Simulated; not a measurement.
Elements on the sites of an ideal zinc blende lattice, at a guessed lattice constant:

```xyz
24
Lattice="-5.5079 -5.5079 0.0000 0.0000 5.5079 5.5079 -5.5079 5.5079 -5.5079" Properties=species:S:1:pos:R:3 pbc="T T T"
Al    0.0000    0.0000    0.0000
Al   -8.2619    0.0001   -2.7540
Al   -5.5079    2.7540   -2.7540
Al   -2.7540    0.0000    2.7540
Al   -8.2619    2.7540    0.0000
Al   -5.5079    5.5080    0.0000
P    -1.3770    4.1309    1.3770
P    -1.3770    1.3770   -1.3770
Ga   -2.7540   -2.7540    0.0000
Ga   -5.5079   -0.0001    0.0000
Ga   -2.7540    2.7539    0.0000
Ga    0.0000    2.7540    2.7540
Ga   -5.5079    2.7539    2.7540
Ga   -2.7540    5.5079    2.7540
As   -6.8849    4.1310   -4.1309
As   -9.6389    1.3770   -4.1309
As   -6.8849    1.3769   -1.3770
As   -4.1309    4.1309   -1.3770
As   -4.1309    1.3770    1.3770
As   -6.8849    6.8850   -1.3770
As   -9.6389    4.1310   -1.3770
As   -6.8849    4.1309    1.3770
As   -4.1309    6.8848    1.3770
As   -4.1309   -1.3770   -1.3770
```

Cell and atoms were relaxed without symmetry on coarser meshes and computed once more. The calculation used an electronic-structure code, DFT PBE, scalar-relativistic, plane waves, PAW.

Plane waves to 420 eV, a k mesh through Γ of 3×3×3 on the computed 24-atom cell and Gaussian smearing (0.02 eV); no spin polarisation.

The relaxation ran on 2×2×2 (shifted) and then 3×3×2 k points with a smearing of 0.1 eV, from sites shaken by 0.02 Å.

**Question.** What does the relaxation give?

**Answer.** A volume of 23.11 Å³/atom and a gap on the mesh of 0.93 eV. It lies 0.42 eV/atom below the elements' standard states (static lattices, no corrections for gases). The atoms leave their sites by 0.04 Å (root mean square) and 0.07 Å at most, and the cell stretches by up to 0.1 % at fixed volume.

```
CELL_PARAMETERS angstrom
-5.70111 -5.69779 0.00146
-0.00115 5.69747 5.69983
-5.69201 5.69006 -5.69135
ATOMIC_POSITIONS crystal
Al 0.99924 0.99828 0.00738
Al 0.83334 0.16585 0.66813
Al 0.33129 0.16488 0.66431
Al 0.49936 0.49836 0.99910
Al 0.83330 0.66577 0.66834
Al 0.33120 0.66491 0.66421
P 0.99906 0.49867 0.25016
P 0.99922 0.99864 0.25001
Ga 0.49919 0.99878 0.99891
Ga 0.67266 0.33554 0.33135
Ga 0.15886 0.32888 0.32880
Ga 0.99871 0.49845 0.00675
Ga 0.67262 0.83537 0.33123
Ga 0.15868 0.82855 0.32894
As 0.32984 0.16468 0.91612
As 0.83504 0.16545 0.91935
As 0.66702 0.33260 0.58414
As 0.16424 0.33139 0.58086
As 0.49903 0.49847 0.24905
As 0.33101 0.66365 0.91587
As 0.83389 0.66682 0.91968
As 0.66695 0.83262 0.58404
As 0.16422 0.83130 0.58101
As 0.49889 0.99854 0.24960
```

An odd mesh misses points on the zone edge, so a gap read on it can be too wide.

Cost: 2 runs of about 9.6 core-minutes in all (earlier runs that led there not counted), on Intel Xeon Processor @ 2.70GHz (shared hosts).